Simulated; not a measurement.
Ti started on a Zr site in cubic perovskite BaZrO3, 40 atoms, charge 0

Theory: DFT, PBEsol, PAW, plane waves.

Command:

```sh
dft run in.yaml --threads 8 --pin off --max-ram 13300MiB --runs-dir r --events-out ev --progress --plain
```

The input less its lattice and atoms:

```yaml
crystal:
  symmetry: { detect: false }
kpoints:
  mp_grid: { grid: [1, 1, 1], shift: [0.25, 0.25, 0.25] }
hamiltonian:
  xc: pbesol
scf:
  occupations: { method: fermi_dirac, width: 0.01 }
relax:
  f_tol: 0.03
  max_steps: 80
  escape_saddle: false
  adjacent_minimum: "off"
output:
  forces: true
  eigenvalues: true
  populations: true
```

Start:

```
Ba Ti Zr O
1.0
     8.36196    0.00000    0.00000
     0.00000    8.36196    0.00000
     0.00000    0.00000    8.36196
Ba Ti Zr O
8 1 7 24
Direct
  0.99712 0.99849 0.99615
  0.99835 0.00184 0.50032
  0.99844 0.50044 0.00074
  0.00110 0.49921 0.49941
  0.49932 0.99587 0.00179
  0.49972 0.99845 0.50201
  0.50101 0.49909 0.00088
  0.50119 0.49709 0.49950
  0.24954 0.24752 0.25209
  0.25083 0.24760 0.74997
  0.24841 0.74925 0.24706
  0.25232 0.74663 0.74957
  0.75127 0.24526 0.24672
  0.74809 0.24749 0.75106
  0.75002 0.75335 0.24539
  0.75185 0.75155 0.75185
  0.24381 0.25172 0.99637
  0.25187 0.25265 0.49766
  0.24868 0.75043 0.99802
  0.25417 0.75229 0.50125
  0.74435 0.25163 0.99687
  0.74789 0.25035 0.49608
  0.75307 0.75273 0.99924
  0.74651 0.75088 0.50188
  0.00295 0.24829 0.24822
  0.99744 0.24661 0.75191
  0.99831 0.74865 0.24637
  0.00258 0.75015 0.75104
  0.49880 0.24511 0.25102
  0.50412 0.24807 0.75127
  0.50187 0.74696 0.25496
  0.50063 0.74782 0.74653
  0.25319 0.00131 0.24987
  0.25006 0.99961 0.75158
  0.25210 0.49951 0.25100
  0.24852 0.50223 0.75177
  0.75062 0.99916 0.24853
  0.75531 0.99820 0.75403
  0.74854 0.50200 0.25087
  0.75082 0.50056 0.75219
```

Steps:

```json
{"step": "start", "energy less the first (eV)": "0.000", "largest force component (eV/Å)": "1.599"}
{"step": "1", "energy less the first (eV)": "-0.148", "largest force component (eV/Å)": "1.132"}
{"step": "2", "energy less the first (eV)": "-0.526", "largest force component (eV/Å)": "0.272"}
{"step": "3", "energy less the first (eV)": "-0.545", "largest force component (eV/Å)": "0.222"}
{"step": "4", "energy less the first (eV)": "-0.559", "largest force component (eV/Å)": "0.147"}
{"step": "5", "energy less the first (eV)": "-0.563", "largest force component (eV/Å)": "0.138"}
{"step": "6", "energy less the first (eV)": "-0.575", "largest force component (eV/Å)": "0.037"}
{"step": "7", "energy less the first (eV)": "-0.583", "largest force component (eV/Å)": "0.054"}
{"step": "8", "energy less the first (eV)": "-0.583", "largest force component (eV/Å)": "0.062"}
{"step": "9", "energy less the first (eV)": "-0.589", "largest force component (eV/Å)": "0.013"}
{"step": "10", "energy less the first (eV)": "-0.589", "largest force component (eV/Å)": "0.013"}
{"step": "11", "energy less the first (eV)": "-0.589", "largest force component (eV/Å)": "0.018"}
```

A structure on the way, about -0.57 eV from the start:

```xyz
40
Lattice="8.3620 0.0000 0.0000 0.0000 8.3620 0.0000 0.0000 0.0000 8.3620" Properties=species:S:1:pos:R:3 pbc="T T T"
Ba    0.0175    0.0063    0.0255
Ba    0.0093    0.0014    4.1685
Ba    0.0158    4.1472    0.0326
Ba    0.0102    4.1360    4.1676
Ba    4.1441    0.0113    0.0330
Ba    4.1449    0.0022    4.1664
Ba    4.1381    4.1349    0.0357
Ba    4.1442    4.1417    4.1646
Ti    2.0405    2.0368    2.1403
Zr    2.0888    2.0829    6.3108
Zr    2.0879    6.2223    2.0886
Zr    2.0863    6.2664    6.2686
Zr    6.2286    2.0819    2.0896
Zr    6.2716    2.0808    6.2697
Zr    6.2705    6.2649    2.0924
Zr    6.2652    6.2597    6.2757
O     2.0907    2.0407    0.0378
O     2.1037    2.1364    4.0794
O     2.1317    6.3420    0.0036
O     2.0593    6.2291    4.1685
O     6.3000    2.2303    0.0050
O     6.2837    1.9443    4.1696
O     6.2374    6.1121    0.0047
O     6.3141    6.4168    4.1749
O     0.1027    2.1060    2.0937
O     0.0105    2.0568    6.2425
O     0.0115    6.2826    2.0470
O     0.0048    6.3040    6.3068
O     4.1455    2.0917    2.0760
O     4.1770    2.1229    6.2579
O     4.1781    6.3039    2.1210
O     4.1765    6.2360    6.2278
O     2.0930    0.0976    2.1326
O     2.1264    0.0049    6.1968
O     2.1094    4.1394    2.0358
O     2.0645    4.1701    6.3079
O     6.3008    0.0068    1.9456
O     6.2438    8.3610    6.4192
O     6.2911    4.1716    2.2322
O     6.3115    4.1689    6.1171
```

End:

```
Ba Ti Zr O
1.0
     8.36196    0.00000    0.00000
     0.00000    8.36196    0.00000
     0.00000    0.00000    8.36196
Ba Ti Zr O
8 1 7 24
Direct
  0.00011 0.99910 0.99903
  0.00139 0.99962 0.49456
  0.00061 0.49532 0.00000
  0.00178 0.49407 0.49439
  0.49548 0.00009 0.00053
  0.49498 0.00028 0.49483
  0.49440 0.49432 0.00103
  0.49523 0.49439 0.49448
  0.24257 0.24169 0.24212
  0.24962 0.24899 0.74335
  0.24963 0.74291 0.24895
  0.24942 0.74902 0.74945
  0.74391 0.24872 0.24911
  0.74981 0.24855 0.74942
  0.74972 0.74903 0.24906
  0.74904 0.74825 0.74853
  0.25122 0.24473 0.01321
  0.25189 0.25730 0.49684
  0.25200 0.76016 0.00129
  0.24926 0.74596 0.49945
  0.75376 0.26655 0.00129
  0.75295 0.23347 0.49946
  0.74920 0.73244 0.00020
  0.75154 0.76750 0.49902
  0.01311 0.25370 0.25186
  0.00143 0.24139 0.75349
  0.00138 0.74966 0.24923
  0.00041 0.75861 0.75179
  0.49675 0.24806 0.25117
  0.49979 0.25859 0.75404
  0.49974 0.75655 0.25174
  0.49936 0.74046 0.74870
  0.24874 0.01269 0.25749
  0.25935 0.00079 0.74653
  0.25470 0.49603 0.24535
  0.24219 0.49893 0.76082
  0.75678 0.00082 0.23388
  0.74163 0.99975 0.76744
  0.75034 0.49903 0.26702
  0.75953 0.49852 0.73288
```

The run converged.

Time: 33 s of wall time on 8 threads of a Platinum 8488C processor, on a host shared with other runs; peak host memory 1.2 GiB.

How much energy did the relaxation gain, and which atom moved most?

0.59 eV in 11 steps, from a start with small random displacements (the gain also holds any tilting of the ideal host); atom 40 (O) moved 0.18 Å, the median atom 0.07 Å (drift of the whole cell removed).

The one k point has no symmetry partners, which can distort the end along one axis.

Hardware used: 8 threads of Intel Xeon Platinum 8488C. The machine was shared with other jobs. The program was a development build.
